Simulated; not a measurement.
Relaxed sheet of LaSeI:

```yaml
crystal:
  lattice:
    - [4.50793, 0.00000, 0.00000]
    - [-2.25396, 3.90398, 0.00000]
    - [0.00000, 0.00000, 32.00000]
  periodic: [true, true, false]
  atoms:
    - { symbol: La, position: [0.00000, 0.00000, 0.50857] }
    - { symbol: Se, position: [0.33333, 0.66667, 0.54796] }
    - { symbol: I, position: [0.66667, 0.33333, 0.44347] }
```

All numbers below come from DFT PBE+D3(BJ), scalar-relativistic, plane waves, PAW. Plane waves to 420 eV, a k mesh through Γ of 6×6×1 on the computed 3-atom cell and Gaussian smearing (0.02 eV); no spin polarisation. The sheet is isolated along c (Coulomb cut-off).

Atoms relax at each strain; gaps are the least on the k mesh and, where one was run, the band path; stress is positive in compression. Unstrained, the thickness is 3.344 Å; its gap was read on the k mesh alone and doesn't compare with the rows, so it is left out.

Problem. How does it respond to strain along x (y held)?

Solution. 
```csv
strain (%),ΔE (meV/cell),σxx (N/m),σyy (N/m),gap,thickness (Å)
-2,6.3,0.58,0.17,3.07 eV,3.399
+2,5.9,-0.54,-0.17,3.08 eV,3.286
+5,36.3,-1.30,-0.41,3.02 eV,3.204
```

Spin-orbit coupling is left out, which matters for the bands of heavy elements. Empty f levels come out too low without a Hubbard U and can form the conduction band's edge or flat bands above it. The sheet is a generated trial structure of the 1T type, which may not exist.

The stresses at ±2 % give C11 = 28 N/m along the strain and C12 = 9 N/m across it. The energy's curvature, (ΔE₊ + ΔE₋)/(ε²·A) with A = 17.60 Å², gives 28 N/m for C11.

Wall time of the runs with 3 atoms in the input, where recorded: PBE+D3(BJ) cell relaxation, 17 s; PBE+D3(BJ) relaxation (3 runs), 62 to 71 s each. They ran on 2 threads of Arm Neoverse V1. Launch command: `dft run input.yaml --threads 2 --pin off --max-ram 4096MiB --backend cpu --events-out ev --progress --plain --runs-dir out`. Each time covers all that its run computed. The hosts were shared with other jobs. The program was a development build.
